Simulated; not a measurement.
Molecular dynamics on a 2×2×1 supercell (16 atoms) of Mg2TeS (ordering on zincblende), relaxed with r2SCAN. Forces come from r2SCAN: a Langevin thermostat at fixed volume, 200 K, steps of 3 fs. Classical nuclei, no spin polarisation; a few dozen steps show the first response, not equilibrium. The structure comes from a prototype and may be hypothetical.

```yaml
crystal:
  lattice:
    - [8.5993513546, 0.0, 0.0]
    - [0.0, 8.5993513546, 0.0]
    - [0.0, 0.0, 6.0079188927]
  atoms:
    - { symbol: S, position: [0.0, 0.0, 0.0] }
    - { symbol: Mg, position: [0.0, 0.25, 0.7855432514] }
    - { symbol: Te, position: [0.25, 0.25, 0.5] }
    - { symbol: Mg, position: [0.25, 0.0, 0.2144567486] }
    - { symbol: S, position: [0.0, 0.5, 0.0] }
    - { symbol: Mg, position: [0.0, 0.75, 0.7855432514] }
    - { symbol: Te, position: [0.25, 0.75, 0.5] }
    - { symbol: Mg, position: [0.25, 0.5, 0.2144567486] }
    - { symbol: S, position: [0.5, 0.0, 0.0] }
    - { symbol: Mg, position: [0.5, 0.25, 0.7855432514] }
    - { symbol: Te, position: [0.75, 0.25, 0.5] }
    - { symbol: Mg, position: [0.75, 0.0, 0.2144567486] }
    - { symbol: S, position: [0.5, 0.5, 0.0] }
    - { symbol: Mg, position: [0.5, 0.75, 0.7855432514] }
    - { symbol: Te, position: [0.75, 0.75, 0.5] }
    - { symbol: Mg, position: [0.75, 0.5, 0.2144567486] }
kpoints:
  mp_grid: { grid: [2, 2, 2] }
hamiltonian:
  xc: r2scan
scf:
  occupations: { method: fermi_dirac, width: 0.02 }
md:
  ensemble: nvt_langevin
  temperature: 200
  timestep: 3.0
  n_steps: 30
  initial_velocities: maxwell_boltzmann
  seed: 5213
```

Run as `dft run input.yaml --threads 4 --pin off --max-ram 3686MiB --backend cpu --events-out ev --progress --plain --runs-dir out`.

Task: It ran on 4 threads of Arm Neoverse V1, on a shared host. About how long did it take, and how much host memory at the peak?

Result: About 5.9 min, with a peak of 2.3 GiB.

```tsv
step	t (fs)	T (K)	free energy F from step 0 (meV/atom)	kinetic energy (meV/atom)	largest force (eV/Å)
0	0	188	0.0	24.2	0.01
1	3	180	0.4	23.2	0.13
2	6	199	1.5	25.8	0.27
3	9	164	3.4	21.1	0.41
4	12	140	5.6	18.1	0.52
5	15	114	8.0	14.8	0.60
6	18	96	10.4	12.5	0.68
7	21	80	12.6	10.3	0.74
8	24	84	14.2	10.8	0.79
9	27	91	15.4	11.7	0.84
10	30	93	16.3	12.0	0.87
11	33	85	16.7	10.9	0.88
12	36	84	16.7	10.9	0.88
13	39	90	16.4	11.7	0.86
14	42	82	16.0	10.6	0.82
15	45	94	15.5	12.1	0.78
16	48	118	14.9	15.2	0.79
17	51	131	14.3	16.9	0.78
18	54	164	13.9	21.2	0.77
19	57	178	13.7	23.0	0.74
20	60	152	13.9	19.7	0.68
21	63	144	14.3	18.7	0.62
22	66	138	14.9	17.9	0.56
23	69	160	15.6	20.7	0.52
24	72	172	16.4	22.2	0.56
25	75	174	17.3	22.5	0.62
26	78	159	18.1	20.6	0.67
27	81	166	18.8	21.5	0.71
28	84	169	19.5	21.9	0.75
29	87	179	20.3	23.2	0.79
30	90	181	20.8	23.4	0.81
```

The temperature starts at 188 K, is lowest at step 7 (80 K, 21 fs) and ends at 181 K. The atoms start on their lattice sites with kinetic energy alone, so much of it first passes into potential energy. By the last step the atoms have moved 0.11 Å in the root mean square, the drift of the whole cell taken out, 0.18 Å at most.

Positions (Å) and forces (eV/Å) at step 30:
```
S    0.124  -0.008  -0.070    -0.399  -0.097   0.378
Mg  -0.119   2.162   4.759     0.033   0.029   0.088
Te   2.052   2.228   3.111    -0.149  -0.336  -0.480
Mg   2.226   0.035   1.354    -0.083   0.125  -0.194
S   -0.058   4.341   0.012     0.301  -0.365   0.128
Mg   0.034   6.362   4.653     0.034   0.402   0.090
Te   2.179   6.384   2.912    -0.082   0.446   0.433
Mg   2.161   4.268   1.327    -0.112  -0.152  -0.530
S    4.270   0.043  -0.019     0.411   0.020   0.016
Mg   4.189   2.311   4.701     0.323  -0.665   0.338
Te   6.344   2.136   3.027     0.157   0.230  -0.048
Mg   6.584   0.005   1.389    -0.218  -0.077  -0.743
S    4.347   4.348   0.011    -0.403  -0.030   0.157
Mg   4.267   6.413   4.692     0.072   0.540   0.161
Te   6.448   6.434   3.004     0.001   0.018   0.153
Mg   6.435   4.309   1.309     0.114  -0.090   0.053
```
